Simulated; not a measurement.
Input and steps of a relaxation of cell and atoms on InP placed in the structure of TlCl (space group No. 63) (r2SCAN+rVV10). It starts from the PBEsol minimum.

```yaml
crystal:
  lattice:
    - [1.8715684023, -5.9256365195, 0.0]
    - [1.8715684023, 5.9256365195, 0.0]
    - [0.0, 0.0, 3.7986003538]
  atoms:
    - { symbol: In, position: [0.3486311903, 0.6513688097, 0.75] }
    - { symbol: In, position: [0.6513688097, 0.3486311903, 0.25] }
    - { symbol: P, position: [0.8818140868, 0.1181859132, 0.25] }
    - { symbol: P, position: [0.1181859132, 0.8818140868, 0.75] }
kpoints:
  mp_grid: { grid: [6, 6, 6] }
hamiltonian:
  xc: r2scan
  dispersion: rvv10
scf:
  occupations: { method: fermi_dirac, width: 0.03 }
relax:
  f_tol: 0.01
  cell: {}
  max_steps: 120
```

The trajectory has 6 recorded frames, each with fractional positions and then forces in eV/Å along x, y and z. The last, and any step after a large change of cell, is solved on a basis re-selected at its cell; pressure is positive in compression.

Step 1: energy 0.0 meV/atom from step 1, largest force component 0.194 eV/Å, pressure +0.88 GPa; a = 6.214 Å, b = 6.214 Å, c = 3.799 Å, α = 90.00°, β = 90.00°, γ = 144.94°
```
In 0.3486 0.6514 0.7500     0.000   0.003   0.000
In 0.6514 0.3486 0.2500     0.000  -0.003   0.000
P  0.8818 0.1182 0.2500     0.000   0.194   0.000
P  0.1182 0.8818 0.7500     0.000  -0.194   0.000
```

Step 2: energy -2.4 meV/atom from step 1, largest force component 0.122 eV/Å, pressure -0.59 GPa; a = 6.493 Å, b = 6.493 Å, c = 3.837 Å, α = 90.00°, β = 90.00°, γ = 146.34°
```
In 0.3462 0.6538 0.7500     0.000  -0.071   0.000
In 0.6538 0.3462 0.2500     0.000   0.071   0.000
P  0.8698 0.1302 0.2500     0.000  -0.122   0.000
P  0.1302 0.8698 0.7500     0.000   0.122   0.000
```

Step 3: energy -5.6 meV/atom from step 1, largest force component 0.026 eV/Å, pressure -0.19 GPa; a = 6.407 Å, b = 6.407 Å, c = 3.808 Å, α = 90.00°, β = 90.00°, γ = 145.87°
```
In 0.3476 0.6524 0.7500     0.000  -0.010   0.000
In 0.6524 0.3476 0.2500     0.000   0.010   0.000
P  0.8739 0.1261 0.2500     0.000  -0.026   0.000
P  0.1261 0.8739 0.7500     0.000   0.026   0.000
```

Step 4: energy -5.9 meV/atom from step 1, largest force component 0.009 eV/Å, pressure +0.06 GPa; a = 6.360 Å, b = 6.360 Å, c = 3.817 Å, α = 90.00°, β = 90.00°, γ = 145.76°
```
In 0.3480 0.6520 0.7500     0.000  -0.009   0.000
In 0.6520 0.3480 0.2500     0.000   0.009   0.000
P  0.8754 0.1246 0.2500     0.000   0.006   0.000
P  0.1246 0.8754 0.7500     0.000  -0.006   0.000
```

Step 5: energy -5.9 meV/atom from step 1, largest force component 0.003 eV/Å, pressure -0.01 GPa; a = 6.365 Å, b = 6.365 Å, c = 3.813 Å, α = 90.00°, β = 90.00°, γ = 145.73°
```
In 0.3482 0.6518 0.7500     0.000  -0.001   0.000
In 0.6518 0.3482 0.2500     0.000   0.001   0.000
P  0.8752 0.1248 0.2500     0.000   0.003   0.000
P  0.1248 0.8752 0.7500     0.000  -0.003   0.000
```

Step 6: energy -6.0 meV/atom from step 1, largest force component 0.003 eV/Å, pressure 0.00 GPa; a = 6.365 Å, b = 6.365 Å, c = 3.813 Å, α = 90.00°, β = 90.00°, γ = 145.73°
```
In 0.3482 0.6518 0.7500     0.000  -0.001   0.000
In 0.6518 0.3482 0.2500     0.000   0.001   0.000
P  0.8752 0.1248 0.2500     0.000   0.003   0.000
P  0.1248 0.8752 0.7500     0.000  -0.003   0.000
```

The walk took 5 steps and changed the volume by +3.3 %. The last SCF, on a fresh basis, lies 6.0 meV an atom below the first. Final cell: space group Cmcm (No. 63), orthorhombic; conventional cell a = 3.751 Å, b = 12.165 Å, c = 3.813 Å, 21.75 Å³ an atom. In is surrounded by 5 P at 2.69–2.72 Å; P is surrounded by 5 In at 2.69–2.72 Å.

Command: `dft run input.yaml --threads 2 --pin off --max-ram 2211MiB --backend cpu --events-out ev --progress --plain --runs-dir out`.

Task: What wall time did it need on 2 threads of Arm Neoverse V1 (shared host), and how much host memory at the peak?

Result: About 79 s, with a peak of 0.89 GiB.

No spin polarisation and no zero-point or thermal motion; the cell was built from a prototype and may be hypothetical.

Overlapping bands make a metal at that level, for which these meshes are coarse; small forces, stresses and energy differences are uncertain. A small overlap in a semilocal functional can be an artefact that a hybrid or GW lifts.
